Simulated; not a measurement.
# Cu2Se: a single-point run

The task is a single-point run on Cu2Se. The structure is shown as the input types it. The cell is built on a prototype (antifluorite) and needn't be the phase found in nature.

Program: an electronic-structure code. Level of theory: density functional or hybrid calculation with the settings of its input, plane waves (as first typed). These are calculated values, not measurements.

5 further runs of the same task are left out: 1 for a known fault of the program, 4 that didn't finish.

### Step 1. Starting point

Symmetry: Fm-3m, No. 225, cubic system. The conventional cell has a = 5.775 Å, b = 5.775 Å, c = 5.775 Å, α = 90.00°, β = 90.00°, γ = 90.00°. Se (site symmetry m-3m) has 8 Cu at 2.50 Å as nearest neighbours. Cu (site symmetry -43m) has 4 Se at 2.50 Å as nearest neighbours.

Coordinates:

```
Se Cu
1.0
     0.00000    2.88748    2.88748
     2.88748    0.00000    2.88748
     2.88748    2.88748    0.00000
Se Cu
1 2
Direct
  0.00000 0.00000 0.00000
  0.25000 0.25000 0.25000
  0.75000 0.75000 0.75000
```

### Step 2. Running it

File input.yaml:

```yaml
crystal:
  lattice:
    - [0.0, 2.8874848627, 2.8874848627]
    - [2.8874848627, 0.0, 2.8874848627]
    - [2.8874848627, 2.8874848627, 0.0]
  atoms:
    - { symbol: Se, position: [0.0, 0.0, 0.0] }
    - { symbol: Cu, position: [0.25, 0.25, 0.25] }
    - { symbol: Cu, position: [0.75, 0.75, 0.75] }
kpoints:
  mp_grid: { grid: [6, 6, 6] }
hamiltonian:
  xc: pbe
scf:
  occupations: { method: fermi_dirac, width: 0.02 }
  n_extra_bands: 4
  max_iter: 62
output:
  forces: true
  stress: true
  eigenvalues: true
basis:
  ecutrho_ratio: 1
```

Launch:

```sh
$ dft run input.yaml --threads 4 --pin off --max-ram 3686MiB --backend cpu --events-out ev --progress --plain --runs-dir out
```

Q: Will this input give a usable result? If not, why, and what should change?

This run ends as converged, with warnings (cutoff below recommended). It gives a pressure of 69 GPa, which is large; a structure far from rest gives such values too, whatever the setting.

Look at the input: basis.ecutrho_ratio is 1. The density grid can't hold the products of the orbitals.

The test: delete basis.ecutrho_ratio (the default then holds).

Of two timed runs behind this (inputs of 3 atoms), the shorter took 1.9 s of wall time and the longer 2 s, on 4 threads (processor not recorded). Among them: PBE single point, 2 s. The program was a development build.
